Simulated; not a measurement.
The calculation used DFT PBE, scalar-relativistic, plane waves, PAW. Settings: cutoff 420 eV, Γ-centred meshes spaced at most about 0.3 Å⁻¹, and about 0.25 Å⁻¹ or finer for metals (2π included), Gaussian smearing. No spin polarisation.

These are static total energies at zero pressure.

Two forms of Sn2Sb3Te2 were relaxed alike.

A.

```
Sn Sb Te
1.0
     2.16825    1.25184   13.39290
    -2.16825    1.25184   13.39290
     0.00000   -2.50368   13.39290
Sn Sb Te
2 3 2
Direct
  0.71160 0.71160 0.71160
  0.28840 0.28840 0.28840
  0.00000 0.00000 0.00000
  0.14693 0.14693 0.14693
  0.85307 0.85307 0.85307
  0.42251 0.42251 0.42251
  0.57749 0.57749 0.57749
```

B.

```
Sn Sb Te
1.0
     2.14733    1.23976   13.72308
    -2.14733    1.23976   13.72308
     0.00000   -2.47952   13.72308
Sn Sb Te
2 3 2
Cartesian
  0.0000 0.0000 23.6689
  0.0000 0.0000 17.5003
  0.0000 0.0000 0.0000
  0.0000 0.0000 29.2567
  0.0000 0.0000 11.9125
  0.0000 0.0000 35.6880
  0.0000 0.0000 5.4812
```

Task: Which placement of the atoms is lower in energy, and by how much?

Result: A is lower, by 17 meV/atom. The two share one framework of sites and differ in which element sits where. A has space group R-3m (No. 166), 31.2 Å³/atom and no gap on its mesh; B has space group R-3m (No. 166), 31.3 Å³/atom and no gap. Counting Sb or Te atoms around Sn (for each partner element, those within 1.25 times its shortest distance or 1.15 times the sum of covalent radii, where it is the nearest in units of that sum or under 1.3), A and B both have Sn 6. A holds Sb–Sb nets (shortest 2.96 Å); in B the shortest Sb–Sb distance is 3.07 Å, near bonding range too. In A, Sn has 3 Te at 3.07 Å and 3 Sb at 3.09 Å; Sb on a site of symmetry -3m is surrounded by 6 Sn at 3.09 Å; Te has 3 Sn at 3.07 Å and 3 Sb at 3.41 Å; 1 more site not described. In B, around Sn lie 3 Te at 3.01 Å and 3 Sb at 3.16 Å; Sb on a site of symmetry -3m is surrounded by 6 Sb at 3.07 Å; around Te lie 3 Sn at 3.01 Å; 1 more site not described. Both come from invented guesses.

The k mesh leaves some 4 meV/atom of noise in the energy of each metallic cell. Weakly bound directions are ill-defined at this level, which has no dispersion term (R-3m at 31.3 Å³/atom), and this can change margins and order among such cells. Spin–orbit coupling, which can matter for Sb and Te, is left out. In R-3m at 31.2 Å³/atom, R-3m at 31.3 Å³/atom an odd number of electrons in the primitive cell allows no gap without spin; a larger cell or a magnetic state could open one.
